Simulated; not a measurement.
Method: DFT PBE, scalar-relativistic, plane waves, PAW. Cutoff 420 eV, Γ-centred meshes of about 0.25 Å⁻¹ or finer for metals and 0.3 Å⁻¹ for insulators (2π included), Gaussian smearing. No spin polarisation.

Temperature and zero-point effects are left out.

Compare these two cells of Zr₄BeNb₃, each relaxed at this level.

A.

```xyz
8
Lattice="3.4168 0.0000 0.0000 0.0000 3.4168 0.0000 0.0000 0.0000 13.1908" Properties=species:S:1:pos:R:3 pbc="T T T"
Zr    0.0000    0.0000   11.7234
Zr    0.0000    0.0000    1.4674
Zr    0.0000    0.0000    4.8406
Zr    0.0000    0.0000    8.3503
Be    1.7084    1.7084    0.0000
Nb    1.7084    1.7084    3.1513
Nb    1.7084    1.7084    6.5954
Nb    1.7084    1.7084   10.0396
```

B.

```xyz
8
Lattice="3.0548 1.7637 4.8857 -3.0548 1.7637 4.8857 0.0000 -3.5274 4.8857" Properties=species:S:1:pos:R:3 pbc="T T T"
Zr    0.0000    0.0000    7.3285
Zr    0.0000   -1.7637    2.4428
Zr    1.5274    0.8818    2.4428
Zr   -1.5274    0.8818    2.4428
Be    0.0000    0.0000    0.0000
Nb    0.0000    1.7637    4.8857
Nb   -1.5274   -0.8818    4.8857
Nb    1.5274   -0.8818    4.8857
```

Task: Which would you expect to be lower, and how large is the difference?

Result: A is lower, by 163 meV/atom. A has space group P4/mmm (No. 123), 19.2 Å³/atom and no gap on its mesh; B has space group R-3m (No. 166), 19.7 Å³/atom and no gap. Counting all near atoms (those within 1.25 times the shortest distance at each site; a plus sign parts nearer from farther groups; a slash parts the counts of unlike sites), A has Zr 8+6/9+5, Be 8+6, Nb 14/8+6 and B has Zr 12, Be 12, Nb 12. Even the lower one lies +0.09 eV/atom against the reference forms of the elements (uncorrected), so neither is stable at this level. In A, Zr on its first site is surrounded by 4 Be at 2.83 Å, 1 Zr at 2.93 Å, 4 Nb at 2.94 Å and 5 Zr at 3.37–3.42 Å; around Be lie 8 Zr at 2.83 Å, 2 Nb at 3.15 Å and 4 Be at 3.42 Å; Nb on a site of symmetry 4mm has 8 Zr at 2.94–2.95 Å, 1 Be at 3.15 Å and 5 Nb at 3.42–3.44 Å; 2 more sites not described. In B, Zr on a site of symmetry -3m is surrounded by 6 Nb at 3.01 Å and 6 Zr at 3.05 Å; around Be lie 6 Zr at 3.01 Å and 6 Nb at 3.05 Å; Nb is surrounded by 6 Zr at 3.01 Å, 4 Nb at 3.05 Å and 2 Be at 3.05 Å; 1 more site not described. Both come from trial cells of a structure search.

Trial moments fell under 0.15 μB along the way in P4/mmm and R-3m; another start might hold them. A has imaginary phonons (to 116i cm⁻¹), so it is a saddle point at this level. A kick in its own cell came back all the same. Other cells relaxed within their symmetry can be saddle points.

Wall-clock times, where recorded: PBE single point (2 runs, 8 atoms), 44 to 77 s each on one thread; PBE cell relaxation (2 runs, 8 atoms), 1.9 to 2.7 min each on one thread; PBE phonon run, 23 min on 3 threads. They ran on Arm Neoverse V1. Launch command of the longest: `dft run input.yaml --threads 3 --pin off --max-ram 7680MiB --backend cpu --events-out ev --progress --plain --runs-dir out`. This isn't a like-for-like benchmark. The hosts were shared, and the program was a development build.
